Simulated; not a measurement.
The calculation used DFT PBE, scalar-relativistic, plane waves, PAW. Cutoff 420 eV, Γ-centred meshes of about 0.25 Å⁻¹ or finer for metals and 0.3 Å⁻¹ for insulators (2π included), Gaussian smearing. No spin polarisation.

This relaxed Sr2AlO cell comes from a structure search over trial cells.

```cif
data_structure
_symmetry_space_group_name_H-M 'P 1'
_symmetry_Int_Tables_number 1
_cell_length_a 11.4049
_cell_length_b 11.4049
_cell_length_c 4.6171
_cell_angle_alpha 91.028
_cell_angle_beta 91.028
_cell_angle_gamma 21.226
_cell_volume 217.40
loop_
_atom_site_label
_atom_site_type_symbol
_atom_site_fract_x
_atom_site_fract_y
_atom_site_fract_z
_atom_site_occupancy
Sr1 Sr 0.91085 0.91085 0.24512 1
Sr2 Sr 0.69800 0.69800 0.17245 1
Sr3 Sr 0.08915 0.08915 0.75488 1
Sr4 Sr 0.30200 0.30200 0.82755 1
Al1 Al 0.46704 0.46704 0.74792 1
Al2 Al 0.53296 0.53296 0.25208 1
O1 O 0.80487 0.80487 0.10475 1
O2 O 0.19513 0.19513 0.89525 1
```

Question: Is it a true minimum?

Answer: As far as tested, yes. The phonons at Γ show no imaginary mode. (Phonon run: 8×8×8 k mesh, Gaussian smearing of 0.10 eV.) After random moves of the atoms it relaxes back. Other q points weren't tested. The optical modes at Γ run from 70 to 379 cm⁻¹. Around Sr on its first site lie 1 O at 2.45 Å, 6 Al at 3.36–3.45 Å, 2 Sr at 3.73 Å and 4 Sr at 4.20–4.22 Å; Sr on its second site is surrounded by 3 O at 2.42–2.46 Å, 4 Sr at 3.54–3.73 Å, 1 Al at 3.72 Å, 2 O at 3.94 Å and 6 Sr at 4.20–4.33 Å; Al is surrounded by 2 Al at 2.73–2.75 Å and 6 Sr at 3.36–3.45 Å; O has 4 Sr at 2.42–2.46 Å.

Phonons of metals hang on the k mesh and the smearing.

Wall time of the runs, where recorded: PBE cell relaxation (8 atoms), 3 min on one thread; PBE phonon run, 4.6 min on 3 threads. They ran on AMD EPYC 9R45 (Zen 5). Launch command of the longer: `dft run input.yaml --threads 3 --pin off --max-ram 7680MiB --backend cpu --events-out ev --progress --plain --runs-dir out`. This isn't a like-for-like benchmark. The hosts were shared, so the times are rough. The program was a development build.
